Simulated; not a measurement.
The elements of this relaxed trial crystal are hidden behind letters.

```
lattice vectors (Å)
   2.3898   -7.2483    0.0000
   2.3898    7.2483    0.0000
   0.0000    0.0000    4.7757
fractional positions
X 0.8320 0.1680 0.0000
X 0.1680 0.8320 0.0000
X 0.5000 0.5000 0.0000
X 0.3337 0.6663 0.5000
X 0.6663 0.3337 0.5000
Z 0.0000 0.0000 0.5000
Q 0.1717 0.8283 0.5000
Q 0.5000 0.5000 0.5000
Q 0.8283 0.1717 0.5000
Q 0.6647 0.3353 0.0000
Q 0.0000 0.0000 0.0000
Q 0.3353 0.6647 0.0000
```

The calculation used DFT PBE, scalar-relativistic, plane waves, PAW. Plane waves to 420 eV, an 8×8×8 mesh through Γ for the 12-atom cell and 0.10 eV Gaussian smearing; no spin polarisation.

| Item | Value |
| --- | --- |
| Space group | Cmmm (No. 65) |
| Conventional cell | a = 4.780 Å, b = 14.497 Å, c = 4.776 Å |
| Volume per atom | 13.79 Å³ |
| Density | 8.62 g/cm³ |
| Energy over the elements | −0.86 eV/atom |
| Gap on the 8×8×8 mesh of the 12-atom cell | 0 eV (a metal) |

Energies are uncorrected and count from the elements' standard states at the same level.

Question: X is a d-block element of period 5, Z is a d-block element of period 6 and Q is a p-block element of period 2. Which elements are they?

Answer: X = Cd, Z = Hg, Q = O, so the formula is Cd5HgO6. Density times volume gives a mean mass of 8.62 × 13.79/1.6605 = 71.6 u per atom, and this set has 71.6 u. Cd on a site of symmetry m2m has 6 O at 2.39–2.44 Å; Hg has 6 O at 2.39–2.49 Å; around O on a site of symmetry m2m lie 5 Cd at 2.35–2.39 Å and 1 Hg at 2.49 Å; 5 more sites not described. Other sets within the hints have nearly the same mass, so mass alone doesn't settle it; this one was computed.

These runs have no spin–orbit coupling, which can matter for Hg. Symmetry constrained the relaxation, so the result can be a saddle point.

Wall-clock times with 12 atoms in the input, where recorded: PBE single point, 48 s; PBE cell relaxation (2 runs), 5.6 to 17 min each. They ran on one thread of Intel Xeon at 2.5 GHz (Skylake/Cascade Lake). Launch command: `dft run input.yaml --threads 1 --pin off --max-ram 2560MiB --backend cpu --events-out ev --progress --plain --runs-dir out`. This isn't a like-for-like benchmark. The hosts were shared, so the times are rough. The program was a development build.
